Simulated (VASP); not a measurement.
# Settings for GaAs: equation of state

GaAs, F-43m (no. 216), 2 atoms in the cell. R2SCAN; PAW potentials As, Ga_d (PBE set). VASP 6.6.1.

Wanted: equilibrium volume within 0.2 %; bulk modulus within 1 %.

What the run is for: equation of state.

Caution: some rows' minima lie outside the volumes run, so their values are extrapolated.

The series start from Plane-wave cutoff (eV): 370; k-point mesh: 7 × 7 × 7; Volumes: 5 from 0.92 to 1.08; Precision mode (PREC): Accurate; Electronic threshold (eV): 1e-6; Aspherical gradient terms in the spheres (LASPH): yes; Start of each volume: each volume from scratch. Each series keeps the choices made before it, and each single choice may use up half of a tolerance. Times cover all steps of a run.

## Plane-wave cutoff (eV)

| Plane-wave cutoff (eV) | Equilibrium volume (Å³/atom) | Bulk modulus (GPa) | Time (s) |
|---|---|---|---|
| 230 | 22.88 | 66.32 | 141 |
| 280 | 22.75 | 72.67 | 146 |
| 330 | 22.74 | 72.67 | 160 |
| 370 | 22.77 | 73.07 | 202 |
| 430 | 22.77 | 73.28 | 232 |
| 500 | 22.77 | 72.87 | 265 |
| 600 (reference) | 22.77 | 72.59 | 253 |

Chosen: 500, the loosest value from which every tighter one stays within half of the tolerance.

## k-point mesh

| k-point mesh | Equilibrium volume (Å³/atom) | Bulk modulus (GPa) | Time (s) |
|---|---|---|---|
| 2 × 2 × 2 | 24.56 | 65.11 | 125 |
| 3 × 3 × 3 | 23.14 | 72.05 | 166 |
| 4 × 4 × 4 | 22.85 | 73.22 | 210 |
| 5 × 5 × 5 | 22.78 | 73.23 | 230 |
| 6 × 6 × 6 | 22.77 | 73.05 | 332 |
| 7 × 7 × 7 | 22.77 | 72.87 | 265 |
| 9 × 9 × 9 | 22.77 | 72.66 | 434 |
| 11 × 11 × 11 (reference) | 22.78 | 72.58 | 561 |

Chosen: 7 × 7 × 7.

## Volumes

| Volumes | Equilibrium volume (Å³/atom) | Bulk modulus (GPa) | Time (s) |
|---|---|---|---|
| 5 from 0.88 to 1.12 | 22.77 | 72.73 | 293 |
| 5 from 0.92 to 1.08 | 22.77 | 72.87 | 265 |
| 7 from 0.91 to 1.09 (reference) | 22.77 | 72.82 | 440 |

Chosen: 5 from 0.88 to 1.12.

## Precision mode (PREC)

| Precision mode (PREC) | Equilibrium volume (Å³/atom) | Bulk modulus (GPa) | Time (s) |
|---|---|---|---|
| SingleN | 22.74 | 72.2 | 151 |
| Normal | 22.75 | 72.57 | 167 |
| Accurate (reference) | 22.77 | 72.73 | 293 |

Chosen: Normal.

## Electronic threshold (eV)

| Electronic threshold (eV) | Equilibrium volume (Å³/atom) | Bulk modulus (GPa) | Time (s) |
|---|---|---|---|
| 0.001 | 22.75 | 72.64 | 107 |
| 0.0001 | 22.75 | 72.69 | 97 |
| 1e-5 | 22.75 | 72.57 | 122 |
| 1e-6 | 22.75 | 72.57 | 167 |
| 1e-7 (reference) | 22.75 | 72.57 | 192 |

Chosen: 0.001.

## Aspherical gradient terms in the spheres (LASPH)

| Aspherical gradient terms in the spheres (LASPH) | Equilibrium volume (Å³/atom) | Bulk modulus (GPa) | Time (s) |
|---|---|---|---|
| no | 22.75 | 72.68 | 68 |
| yes (reference) | 22.75 | 72.64 | 107 |

Chosen: no.

## Start of each volume

| Start of each volume | Equilibrium volume (Å³/atom) | Bulk modulus (GPa) | Time (s) |
|---|---|---|---|
| each volume from scratch | 22.75 | 72.68 | 68 |
| orbitals of the volume before (WAVECAR) | 22.76 | 72.74 | 54 |

Chosen: orbitals of the volume before (WAVECAR); it saves 13.6 s of 68.

## All choices together

| Input | Equilibrium volume (Å³/atom) | Bulk modulus (GPa) | Time (s) |
|---|---|---|---|
| the program's defaults (naive) | 22.81 | 72.42 | 16 |
| chosen settings | 22.76 | 72.74 | 54 |
| reference settings throughout | 22.78 | 72.28 | 741 |

The tolerance is met.

## The input

INCAR:
```
ALGO = Normal ; EDIFF = 0.001
EFERMI = MIDGAP ; ENCUT = 500
GGA_COMPAT = F ; ISIF = 2
ISMEAR = 0 ; KPAR = 2
LASPH = F ; LCHARG = F
LMIXTAU = T ; LREAL = F
LWAVE = T ; METAGGA = R2SCAN
NELM = 120 ; NSW = 0
PREC = Normal ; SIGMA = 0.03
```

KPOINTS:
```
Automatic mesh
0
Gamma
  7 7 7
  0 0 0
```

POSCAR.step1:
```
GaAs
1.0
    0.0000000000      2.7089250446      2.7089250446
    2.7089250446      0.0000000000      2.7089250446
    2.7089250446      2.7089250446      0.0000000000
As Ga
1 1
Direct
    0.7500000000      0.7500000000      0.7500000000
    0.0000000000      0.0000000000      0.0000000000
```

POSCAR.step2:
```
GaAs
1.0
    0.0000000000      2.7691429914      2.7691429914
    2.7691429914      0.0000000000      2.7691429914
    2.7691429914      2.7691429914      0.0000000000
As Ga
1 1
Direct
    0.7500000000      0.7500000000      0.7500000000
    0.0000000000      0.0000000000      0.0000000000
```

POSCAR.step3:
```
GaAs
1.0
    0.0000000000      2.8268500000      2.8268500000
    2.8268500000      0.0000000000      2.8268500000
    2.8268500000      2.8268500000      0.0000000000
As Ga
1 1
Direct
    0.7500000000      0.7500000000      0.7500000000
    0.0000000000      0.0000000000      0.0000000000
```

POSCAR.step4:
```
GaAs
1.0
    0.0000000000      2.8822925071      2.8822925071
    2.8822925071      0.0000000000      2.8822925071
    2.8822925071      2.8822925071      0.0000000000
As Ga
1 1
Direct
    0.7500000000      0.7500000000      0.7500000000
    0.0000000000      0.0000000000      0.0000000000
```

POSCAR.step5:
```
GaAs
1.0
    0.0000000000      2.9356803904      2.9356803904
    2.9356803904      0.0000000000      2.9356803904
    2.9356803904      2.9356803904      0.0000000000
As Ga
1 1
Direct
    0.7500000000      0.7500000000      0.7500000000
    0.0000000000      0.0000000000      0.0000000000
```

Commands (each step's output is kept before the next begins):
```
cat potpaw_PBE.64/As/POTCAR potpaw_PBE.64/Ga_d/POTCAR > POTCAR
cp POSCAR.step1 POSCAR
mpirun -np 2 vasp_std > vasp.out
cp POSCAR.step2 POSCAR
mpirun -np 2 vasp_std > vasp.out
cp POSCAR.step3 POSCAR
mpirun -np 2 vasp_std > vasp.out
cp POSCAR.step4 POSCAR
mpirun -np 2 vasp_std > vasp.out
cp POSCAR.step5 POSCAR
mpirun -np 2 vasp_std > vasp.out
```

The naive input happens to agree within the tolerance here, in 16 s.

The chosen input took VASP 6.6.1 54 s on 2 cores (Intel Xeon Platinum 8259CL @ 2.50GHz (Skylake/Cascade Lake)), a shared host.

## An input that fails: cutoff far too low, on coarse grids (PREC = Low)

It runs to its end, but against the unchanged starting input it is off by 1.7 % in the equilibrium volume, 160 % in the bulk modulus.

Changes against the starting input:
```
(all steps)
- PREC = Accurate
- NELM = 120
- ENCUT = 370
+ PREC = Low
+ NELM = 85
+ ENCUT = 170
```
